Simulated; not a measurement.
Structure optimisation: gallium, hcp

Level of theory: DFT, BLYP, plane waves (420 eV) with PAW, scalar-relativistic. (PAW data from PBE, frozen cores regenerated.)

k-point mesh 12×12×7, Fermi-Dirac smearing 0.1 eV, no spin polarisation. Cell and atoms relax.

Starting structure:

```
Ga
1.0
     3.02612    0.00000    0.00000
    -1.51306    2.62070    0.00000
     0.00000    0.00000    4.94165
Ga
2
Direct
  0.33333 0.66667 0.25000
  0.66667 0.33333 0.75000
```

Task: What cell does the relaxation end in?

Result: P6_3/mmc with a = 3.204 Å, c = 4.944 Å (c/a = 1.543); 21.98 Å³ per atom against 19.59 at the start (12.1 %).

Task: How much energy does the relaxation gain?

Result: 31.1 meV per atom.

The BLYP relaxation behind this (2 atoms in its input) took 8.8 s of wall time on 2 threads (processor not recorded). The program was a development build.
